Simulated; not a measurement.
The elements of this relaxed trial crystal are hidden behind letters.

```
lattice vectors (Å)
   4.1854    0.0000    0.0000
  -2.0927    3.6247    0.0000
   0.0000    0.0000    5.1306
fractional positions
X 0.6667 0.3333 0.8364
X 0.3333 0.6667 0.1636
X 0.0000 0.0000 0.5000
Z 0.0000 0.0000 0.0000
Q 0.6667 0.3333 0.3285
Q 0.3333 0.6667 0.6715
```

All numbers below come from DFT PBE, scalar-relativistic, plane waves, PAW. Cutoff 420 eV, Γ-centred 12×12×8 mesh (6-atom cell), Gaussian smearing of 0.10 eV, no spin polarisation.

- Space group: P-3m1 (No. 164)
- Conventional cell: a = 4.185 Å, c = 5.131 Å
- Volume per atom: 12.97 Å³
- Density: 7.30 g/cm³
- Energy over the elements: −0.63 eV/atom
- Gap on the 12×12×8 mesh of the 6-atom cell: 0 eV (a metal)

Energies are uncorrected and count from the elements' standard states at the same level.

Question: X is a p-block element of period 3, Z is a d-block element of period 4 and Q is a d-block element of period 5. Which elements are they?

Answer: X = Al, Z = Co, Q = Ru, so the formula is Al3CoRu2. Density times volume gives a mean mass of 7.30 × 12.97/1.6605 = 57.0 u per atom, and this set has 57.0 u. Around Al on a site of symmetry 3m lie 5 Ru at 2.52–2.61 Å, 3 Co at 2.56 Å and 6 Al at 2.94–2.97 Å; around Co lie 8 Al at 2.56–2.57 Å and 6 Ru at 2.95 Å; Ru has 8 Al at 2.52–2.61 Å, 3 Co at 2.95 Å and 3 Ru at 2.99 Å; 1 more site not described. Other sets within the hints have nearly the same mass, so mass alone doesn't settle it; this one was computed.

Trial moments died out on the coarse mesh, so the last step has no spin; another magnetic start might hold. A later test with randomly moved atoms came back to the same energy, though modes that don't fit the test's cell weren't probed.

Wall times with 6 atoms in the input, where recorded: PBE single point, 6.6 s; PBE cell relaxation (2 runs), 22 to 27 s each. They ran on one thread of AMD EPYC 9R45 (Zen 5). Launch command: `dft run input.yaml --threads 1 --pin off --max-ram 2560MiB --backend cpu --events-out ev --progress --plain --runs-dir out`. This isn't a like-for-like benchmark. The hosts were shared with other jobs. The program was a development build.
